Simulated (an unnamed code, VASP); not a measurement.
# HC5 (H-terminated C(111)) in two plane-wave programs

Aim: how closely do two programs agree when they are given the same cell, functional and k mesh? The structure shown is the end of the VASP relaxation below.

Main program and level: unnamed code; plane waves, with VASP 6.6.1 beside it; single point at PBE and band structure at PBE.

### Step 1. Starting point

The cell holds 12 atoms: 10 C and 2 H. Its edges and angles: a = 2.527 Å, b = 2.527 Å, c = 27.008 Å, α = 90.0°, β = 90.0°, γ = 60.0°. It derives from C. As first built, before any earlier steps moved the atoms (in the runner's words): 10 layers of C at this functional's lattice, H on top and H below. Vacuum lies along c.

As a file:

```xyz
12
Lattice="2.5268 0.0000 0.0000 1.2634 2.1883 0.0000 0.0000 0.0000 27.0082" Properties=species:S:1:pos:R:3
C     1.2634    0.7294    9.1388
C     2.5268    1.4588    9.6269
C     2.5268    1.4588   11.1818
C     0.0000    0.0000   11.6967
C     0.0000    0.0000   13.2459
C     1.2634    0.7294   13.7624
C     1.2634    0.7294   15.3115
C     2.5268    1.4588   15.8265
C     2.5268    1.4588   17.3813
C     0.0000    0.0000   17.8694
H     1.2634    0.7294    8.0280
H     0.0000    0.0000   18.9802
```

### Step 2. VASP: relaxation, PBE

This run makes the geometry at which the two programs are then compared.

Lines of VASP's logs that name or quote its potential files are left out.

INCAR reads:

```
SYSTEM = HC5
PREC = Normal
ENCUT = 440
EDIFF = 1E-05
NELM = 120
ISMEAR = 0
SIGMA = 0.03
LREAL = .FALSE.
ALGO = Fast
GGA = PE
NBANDS = 33
LORBIT = 11
LWAVE = .FALSE.
LCHARG = .FALSE.
KPAR = 4
IBRION = 2
NSW = 60
ISIF = 2
EDIFFG = -0.03
POTIM = 0.4
MAXMIX = 40
IDIPOL = 3
LDIPOL = .TRUE.
DIPOL = 0.5 0.5 0.5
```

POSCAR reads:

```
HC5
1.0
    2.5267879902      0.0000000000      0.0000000000
    1.2633939951      2.1882625895      0.0000000000
    0.0000000000      0.0000000000     27.0082334576
C H
10 2
Direct
    0.3333333300      0.3333333300      0.3376748100
    0.6666666700      0.6666666700      0.3567718900
    0.6666666700      0.6666666700      0.4140631300
    0.0000000000      0.0000000000      0.4331602100
    0.0000000000      0.0000000000      0.4904514600
    0.3333333300      0.3333333300      0.5095485400
    0.3333333300      0.3333333300      0.5668397900
    0.6666666700      0.6666666700      0.5859368700
    0.6666666700      0.6666666700      0.6432281100
    0.0000000000      0.0000000000      0.6623251900
    0.3333333300      0.3333333300      0.2962059700
    0.0000000000      0.0000000000      0.7037940300
```

KPOINTS reads:

```
Automatic mesh
0
Gamma
12 12 1
0 0 0
```

PAW data sets: C and H (PBE family, release 64).

Run with:

```
> mpirun -np 4 vasp_std
```

Numbers of over 12 decimals in the logs are rounded to 6 here.

The log of the run:

```text
[banner, memory and clock lines left out]
running    4 mpi-ranks, on    1 nodes
 distrk:  each k-point on    1 cores,    4 groups
 distr:  one band on    1 cores,    1 groups

 POSCAR found type information on POSCAR C H
 POSCAR found :  2 types and      12 ions
 LDA part: xc-table for (Slater+PW92), standard interpolation
 POSCAR, INCAR and KPOINTS ok, starting setup
 FFT: planning ... GRIDC
 FFT: planning ... GRID_SOFT
 FFT: planning ... GRID
 WAVECAR not read
 entering main loop
       N       E                     dE             d eps       ncg     rms          rms(c)
DAV:   1     0.223131541905E+03    0.22313E+03   -0.18398E+04  1254   0.983E+02
DAV:   2    -0.814036634899E+02   -0.30454E+03   -0.28995E+03  1693   0.249E+02
DAV:   3    -0.102244568778E+03   -0.20841E+02   -0.20633E+02  1570   0.675E+01
DAV:   4    -0.102733945503E+03   -0.48938E+00   -0.48793E+00  1924   0.114E+01
DAV:   5    -0.102744501952E+03   -0.10556E-01   -0.10548E-01  1844   0.149E+00    0.133E+01
RMM:   6    -0.994662575530E+02    0.32782E+01   -0.22019E+00  1255   0.668E+00    0.775E+00
RMM:   7    -0.983769293544E+02    0.10893E+01   -0.33759E+00  1258   0.857E+00    0.205E+00
RMM:   8    -0.983618322187E+02    0.15097E-01   -0.24015E-01  1276   0.267E+00    0.365E-01
RMM:   9    -0.983590912277E+02    0.27410E-02   -0.44921E-02  1301   0.104E+00    0.209E-01
RMM:  10    -0.983578195237E+02    0.12717E-02   -0.10181E-02  1310   0.489E-01    0.746E-02
RMM:  11    -0.983577201752E+02    0.99348E-04   -0.34843E-03  1379   0.243E-01    0.600E-02
RMM:  12    -0.983579940882E+02   -0.27391E-03   -0.12149E-03  1321   0.137E-01    0.311E-02
RMM:  13    -0.983586189463E+02   -0.62486E-03   -0.40756E-04  1278   0.784E-02    0.177E-02
RMM:  14    -0.983589235757E+02   -0.30463E-03   -0.15155E-04  1204   0.443E-02    0.102E-02
RMM:  15    -0.983591907176E+02   -0.26714E-03   -0.63622E-05   996   0.241E-02    0.577E-03
RMM:  16    -0.983592362860E+02   -0.45568E-04   -0.14674E-05   898   0.133E-02    0.378E-03
RMM:  17    -0.983593107630E+02   -0.74477E-04   -0.96054E-06   880   0.965E-03    0.169E-03
RMM:  18    -0.983593271933E+02   -0.16430E-04   -0.34791E-06   789   0.586E-03    0.123E-03
RMM:  19    -0.983593489125E+02   -0.21719E-04   -0.27956E-06   657   0.461E-03    0.773E-04
RMM:  20    -0.983593607441E+02   -0.11832E-04   -0.85541E-07   598   0.375E-03    0.808E-04
RMM:  21    -0.983593628761E+02   -0.21320E-05   -0.36743E-07   503   0.294E-03
   1 F= -.98359363E+02 E0= -.98359363E+02  d E =-.983594E+02
[... from here on, the cycles between the ionic steps are left out ...]
   2 F= -.98344147E+02 E0= -.98344147E+02  d E =0.152158E-01
   3 F= -.98381738E+02 E0= -.98381738E+02  d E =-.223747E-01
   4 F= -.98385951E+02 E0= -.98385951E+02  d E =-.421362E-02
   5 F= -.98386797E+02 E0= -.98386797E+02  d E =-.505935E-02
   6 F= -.98388056E+02 E0= -.98388056E+02  d E =-.125883E-02
   7 F= -.98388067E+02 E0= -.98388067E+02  d E =-.126962E-02
   8 F= -.98388258E+02 E0= -.98388258E+02  d E =-.191409E-03
   9 F= -.98388271E+02 E0= -.98388271E+02  d E =-.204372E-03
  10 F= -.98388398E+02 E0= -.98388398E+02  d E =-.127569E-03
  11 F= -.98388734E+02 E0= -.98388734E+02  d E =-.463190E-03
 curvature:  -1.76 expect dE=-0.465E-03 dE for cont linesearch -0.155E-03
 ZBRENT: increasing intervall
 opt :   2.1402  next Energy=   -98.389040 (dE=-0.769E-03)
 bond charge predicted
       N       E                     dE             d eps       ncg     rms          rms(c)
DAV:   1    -0.983889999925E+02   -0.26900E-03   -0.18001E-01  1268   0.235E+00    0.828E-02
RMM:   2    -0.983890687904E+02   -0.68798E-04   -0.20430E-03  1271   0.257E-01    0.196E-02
RMM:   3    -0.983891165998E+02   -0.47809E-04   -0.39652E-04  1315   0.103E-01    0.180E-02
RMM:   4    -0.983891168141E+02   -0.21433E-06   -0.85732E-05  1171   0.457E-02
  12 F= -.98389117E+02 E0= -.98389117E+02  d E =-.845889E-03
 curvature:  -3.47 expect dE=-0.158E-03 dE for cont linesearch -0.386E-04
 trial: gam=-0.09844 g(F)=  0.455E-04 g(S)=  0.000E+00 ort = 0.142E-03 (trialstep = 0.599E+00)
 search vector abs. value=  0.351E-04
 reached required accuracy - stopping structural energy minimisation
```

Parts of OUTCAR (step 2):

```text
ion  position               nearest neighbor table
   1  0.333  0.333  0.338-  11 1.12   2 1.55   2 1.55   2 1.55
   2  0.667  0.667  0.357-   3 1.55   1 1.55   1 1.55   1 1.55
   3  0.667  0.667  0.414-   2 1.55   4 1.55   4 1.55   4 1.55
   4  0.000  0.000  0.433-   3 1.55   3 1.55   3 1.55   5 1.55
   5  0.000  0.000  0.490-   6 1.55   6 1.55   6 1.55   4 1.55
   6  0.333  0.333  0.510-   5 1.55   5 1.55   5 1.55   7 1.55
   7  0.333  0.333  0.567-   8 1.55   8 1.55   8 1.55   6 1.55
   8  0.667  0.667  0.586-   9 1.55   7 1.55   7 1.55   7 1.55
   9  0.667  0.667  0.643-   8 1.55  10 1.55  10 1.55  10 1.55
  10  0.000  0.000  0.662-  12 1.12   9 1.55   9 1.55   9 1.55
  11  0.333  0.333  0.296-   1 1.12
  12  0.000  0.000  0.704-  10 1.12

  LATTYP: Found a hexagonal cell.
 ALAT       =     2.5267879902
 C/A-ratio  =    10.6887612108

 Subroutine GETGRP returns: Found 12 space group operations
 (whereof  6 operations were pure point group operations)

The static configuration has the point symmetry C_3v.
 The point group associated with its full space group is D_3d.

 Found     19 irreducible k-points:

   k-points           NKPTS =     19   k-points in BZ     NKDIM =     19   number of bands    NBANDS=     33

   dimension x,y,z NGX =    14 NGY =   14 NGZ =  140
   dimension x,y,z NGXF=    28 NGYF=   28 NGZF=  280

   ENCUT  =  440.0 eV  32.34 Ry    5.69 a.u.   4.32  4.32 46.19*2*pi/ulx,y,z

   NELECT =      42.0000    total number of electrons

 k-points in reciprocal lattice and weights: Automatic mesh
   0.00000000  0.00000000  0.00000000       0.007
   0.08333333 -0.00000000  0.00000000       0.042
   0.16666667 -0.00000000  0.00000000       0.042
   0.25000000 -0.00000000  0.00000000       0.042
   0.33333333 -0.00000000  0.00000000       0.042
   0.41666667 -0.00000000  0.00000000       0.042
   0.50000000 -0.00000000  0.00000000       0.021
   0.16666667  0.08333333  0.00000000       0.042
   0.25000000  0.08333333  0.00000000       0.083
[...]
-0.41666667  0.25000000  0.00000000       0.083
  -0.33333333  0.33333333  0.00000000       0.014

 dipolmoment           0.000000      0.000000     -0.000008 electrons x Angstroem

 average (electrostatic) potential at core
       1 -53.1506       2 -53.2976       3 -53.3105       4 -53.3137       5 -53.3217
       6 -53.3218       7 -53.3138       8 -53.3106       9 -53.2978      10 -53.1508
      11 -36.2776      12 -36.2776

 E-fermi :   1.7073

 k-point     1 :       0.0000    0.0000    0.0000
  band No.  band energies     occupation
    ...
     17       0.7448      2.00000
     18       0.8890      2.00000
     19       0.8890      2.00000
     20       1.5348      2.00000
     21       1.5348      2.00000
     22       4.2738      0.00000
     23       4.3469      0.00000
     24       5.2223      0.00000
     25       5.8663      0.00000
     26       6.9790      0.00000
    ...

 k-point     2 :       0.0833   -0.0000    0.0000
  band No.  band energies     occupation
    ...
     17       0.1172      2.00000
     18       0.6109      2.00000
     19       0.6227      2.00000
     20       0.8797      2.00000
     21       1.2924      2.00000
     22       4.4499      0.00000
     23       4.4926      0.00000
     24       5.4110      0.00000
     25       6.0688      0.00000
     26       7.0922      0.00000
    ...

 k-point     3 :       0.1667   -0.0000    0.0000
  band No.  band energies     occupation
    ...
     17      -0.8814      2.00000
     18      -0.8747      2.00000
     19      -0.0463      2.00000
     20       0.4043      2.00000
     21       0.6667      2.00000
     22       4.9361      0.00000
     23       4.9569      0.00000
     24       6.0006      0.00000
     25       6.6335      0.00000
     26       7.1698      0.00000
    ...

  Total       -0.1973982     -0.1973982     -0.7245852      0.0000000      0.0000000     -0.0000000
  in kB       -2.1178211     -2.1178211     -7.7738408      0.0000000      0.0000000     -0.0000000
  external PRESSURE =      -4.0031610 kB  Pullay stress =       0.0000000 kB

  energy-cutoff  :      440.00
  volume of cell :      149.34
      direct lattice vectors                 reciprocal lattice vectors
     2.526787990  0.000000000  0.000000000     0.395759361 -0.228491774  0.000000000
     1.263393995  2.188262589  0.000000000     0.000000000  0.456983547  0.000000000
     0.000000000  0.000000000 27.008233458     0.000000000  0.000000000  0.037025746

 POSITION                                       TOTAL-FORCE (eV/Angst)
 -----------------------------------------------------------------------------------
      1.26339      0.72942      9.13884        -0.000000     -0.000000     -0.002169
      2.52679      1.45884      9.62690        -0.000000     -0.000000      0.001884
      2.52679      1.45884     11.18178        -0.000000      0.000000      0.000030
      0.00000      0.00000     11.69675         0.000000      0.000000      0.015186
      0.00000      0.00000     13.24587        -0.000000     -0.000000      0.013827
      1.26339      0.72942     13.76236         0.000000      0.000000     -0.013827
      1.26339      0.72942     15.31149        -0.000000     -0.000000     -0.015186
      2.52679      1.45884     15.82645         0.000000      0.000000     -0.000030
      2.52679      1.45884     17.38133         0.000000      0.000000     -0.001884
      2.52679      0.00000     17.86939         0.000000      0.000000      0.002169
      1.26339      0.72942      8.02801        -0.000000     -0.000000      0.012607
      0.00000      0.00000     18.98022         0.000000      0.000000     -0.012607
 -----------------------------------------------------------------------------------
    total drift:                               -0.000004     -0.000002     -0.001038

  FREE ENERGIE OF THE ION-ELECTRON SYSTEM (eV)
  ---------------------------------------------------
  free  energy   TOTEN  =       -98.3891168141 eV

  energy  without entropy=      -98.3891168141  energy(sigma->0) =      -98.38911681

 reached required accuracy - stopping structural energy minimisation

 vacuum level on the upper side and lower side of the slab         4.905         4.906

 total charge
# of ion       s       p       d       tot
------------------------------------------
    1        0.839   1.758   0.000   2.597
    2        0.829   1.744   0.000   2.573
    3        0.831   1.740   0.000   2.571
    4        0.831   1.743   0.000   2.574
    5        0.830   1.742   0.000   2.572
    6        0.830   1.742   0.000   2.572
    7        0.831   1.743   0.000   2.574
    8        0.831   1.740   0.000   2.571
    9        0.829   1.744   0.000   2.573
   10        0.839   1.758   0.000   2.597
   11        0.646   0.041   0.000   0.686
   12        0.646   0.041   0.000   0.686
--------------------------------------------------
tot          9.610  17.534   0.000  27.144

[... 3 further parts left out ...]
```

(Continued in part 2 of 2.)

[Lines on the potential files, build, host, timing and source positions are cut from VASP's logs without a mark.]

[Logs are printed without paths, hosts, clocks, repeated set-up lines and the standing remarks that a program may print on its own settings, such as how far it seeks lower states.]

[Hosts, paths, dates, database ids (printed as entryN), source tags and the programs' standing remarks are cut or masked in the printed files.]
